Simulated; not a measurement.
**Structure optimisation: rhodium, dhcp**

All numbers below come from DFT, PBE, plane waves (420 eV) with PAW, scalar-relativistic.

k-point mesh 13×13×4, Fermi-Dirac smearing 0.05 eV, starting moments 1.00 ×4 μB. Cell and atoms relax.

Starting structure:

```
Rh
1.0
     2.68919    0.00000    0.00000
    -1.34460    2.32891    0.00000
     0.00000    0.00000    8.78291
Rh
4
Direct
  0.00000 0.00000 0.00000
  0.00000 0.00000 0.50000
  0.33333 0.66667 0.25000
  0.66667 0.33333 0.75000
```

Problem. The pressure at the start is 6.3 GPa. By how much does the volume change?

Solution. From 13.75 to 14.07 Å³ per atom, 2.3 %. The final cell has a = 2.711 Å, c = 8.846 Å (c/a = 3.264).

Problem. How much energy does the relaxation gain?

Solution. 6.1 meV per atom.

Problem. Which magnetic state does it end in?

Solution. non-magnetic.

A run of the PBE relaxation behind this (4 atoms in its input) took 38 s (wall time) on 2 threads of Arm Neoverse V2, with a peak memory of 0.48 GiB. The host was shared with other jobs. The program was a development build.
